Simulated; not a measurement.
All numbers below come from DFT PBE, scalar-relativistic, plane waves, PAW. Cutoff 420 eV, Γ-centred meshes of about 0.25 Å⁻¹ or finer for metals and 0.3 Å⁻¹ for insulators (2π included), Gaussian smearing. Collinear spin where magnetic atoms keep a moment.

Temperature and zero-point effects are left out.

Two forms of HfVSe4 were relaxed alike.

A. (ferromagnetic moments up to 1.2 μB)

```xyz
6
Lattice="3.6142 0.0000 0.0000 -1.8071 3.1299 0.0000 0.0000 0.0000 13.4823" Properties=species:S:1:pos:R:3 pbc="T T T"
Hf    0.0000    0.0000    0.0000
V     0.0000    0.0000    6.7411
Se    1.8071    1.0433    5.2764
Se    0.0000    2.0866    8.2059
Se    1.8071    1.0433   11.8377
Se    0.0000    2.0866    1.6446
```

B. (ferromagnetic moments up to 1.2 μB)

```xyz
6
Lattice="6.2377 0.0000 0.0000 0.0000 3.5819 0.0000 -0.0293 0.0000 6.7836" Properties=species:S:1:pos:R:3 pbc="T T T"
Hf    0.0000    0.0000    0.0000
V     3.1189    1.7909    0.0000
Se    4.0632    0.0000    1.5364
Se    2.1453    0.0000    5.2473
Se    5.0973    1.7909    5.1732
Se    1.1112    1.7909    1.6104
```

Task: Which arrangement of the elements on these sites is preferred, and by what margin?

Result: They are level within the accuracy (under 1 meV/atom apart). The two share one framework of sites and differ in which element sits where. A has Hf and V ordered on cadmium iodide sites, space group P-3m1 (No. 164), 25.4 Å³/atom and no gap on its mesh; B has Hf and V ordered on cadmium iodide sites, space group P2/m (No. 10), 25.3 Å³/atom and no gap. Counting Se atoms around Hf and V (those within 1.25 times the shortest such distance or 1.15 times the sum of covalent radii, 1.27 where that leaves under three), A and B both have Hf 6, V 6. In A, around Hf lie 6 Se at 2.66 Å; V has 6 Se at 2.55 Å; Se on its first site is surrounded by 3 V at 2.55 Å; 1 more site not described. In B, Hf is surrounded by 6 Se at 2.65–2.66 Å, 2 Hf at 3.58 Å and 4 V at 3.60 Å; V has 6 Se at 2.54–2.57 Å, 2 V at 3.58 Å and 4 Hf at 3.60 Å; Se on its first site is surrounded by 2 V at 2.54 Å and 1 Hf at 2.66 Å; 1 more site not described. Both come from trial cells of a structure search.

For metals, differences of a few meV/atom aren't resolved. No dispersion correction is applied, so the spacing and binding between layers, chains or molecules are poorly described (P-3m1, P2/m), and this can change margins and order among such cells. Spin–orbit coupling, which can matter for Hf, is left out. No Hubbard U is applied to the 3d shell of V. The magnetic state reached may not be the lowest. Cells relaxed within their symmetry can be saddle points.

Of two of the runs behind this (PBE cell relaxation; inputs of 6 atoms), the shorter took 17 min of wall time and the longer 25 min, on one thread of Arm Neoverse V1. Launch command: `dft run input.yaml --threads 1 --pin off --max-ram 2560MiB --backend cpu --events-out ev --progress --plain --runs-dir out`. The hosts were shared with other jobs. The program was a development build.
